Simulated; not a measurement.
Theory: DFT PBE, scalar-relativistic, plane waves, PAW, and for the lanthanide a 4f-in-core norm-conserving potential. Settings: cutoff 690 eV, Γ-centred meshes spaced at most about 0.3 Å⁻¹, and about 0.25 Å⁻¹ or finer for metals (2π included), Gaussian smearing. No spin polarisation.

Each guess is relaxed in cell and atoms at zero pressure, on a coarse mesh first where it starts far from rest and then on a converged one. The steps can't lower the symmetry of the start, but it can rise. Energies are static (0 K, no zero-point motion).

Two unrelaxed guesses for Ho4Pt:

A.

Space group Pm-3m (No. 221). a = 4.752 Å, b = 4.752 Å, c = 4.752 Å, α = 90.00°, β = 90.00°, γ = 90.00°
```
atom  site  symmetry       x       y       z
  Ho    1b      m-3m  0.5000  0.5000  0.5000
  Ho    3c    4/mm.m  0.0000  0.5000  0.5000
  Pt    1a      m-3m  0.0000  0.0000  0.0000
```

B.

Space group P-43m (No. 215). a = 5.206 Å, b = 5.206 Å, c = 5.206 Å, α = 90.00°, β = 90.00°, γ = 90.00°
```json
{"atom": "Ho", "site": "4e", "symmetry": ".3m", "x": "0.2438", "y": "0.7562", "z": "0.7562"}
{"atom": "Pt", "site": "1a", "symmetry": "-43m", "x": "0.0000", "y": "0.0000", "z": "0.0000"}
```

Question: Do they relax into the same structure? If not, which is lower?

Answer: No. B ends lower, by 1.01 eV/atom. A: Pm-3m at 21.5 Å³/atom → Pm-3m at 29.8 Å³/atom; B: P-43m at 28.2 Å³/atom → P-43m at 32.8 Å³/atom. Counting all near atoms (those within 1.25 times the shortest distance at each site; a plus sign parts nearer from farther groups; a slash parts the counts of unlike sites), the end of A has Ho 2/6, Pt 12+8 and the end of B has Ho 1, Pt 4. End of A. Conventional cell: a = 5.302 Å. Ho on a site of symmetry m-3m is surrounded by 6 Ho at 2.65 Å; Ho on a site of symmetry 4/mmm has 2 Ho at 2.65 Å, 4 Pt at 3.75 Å and 8 Ho at 3.75 Å; around Pt lie 12 Ho at 3.75 Å. End of B. Conventional cell: a = 5.474 Å. Ho is surrounded by 1 Pt at 2.63 Å, 3 Ho at 3.45 Å and 6 Ho at 3.89 Å; Pt has 4 Ho at 2.63 Å.

Ends held by symmetry can be saddle points. Neither end is the lowest form computed: that has space group Im-3m (No. 229) and lies 145 meV/atom below the better end. These runs have no spin–orbit coupling, which can matter for Pt. Some structure types and database cells were kept out of the candidates from the start, so a known form may be missing.

The lanthanide is trivalent by construction, without f bands, f moments or other valences.
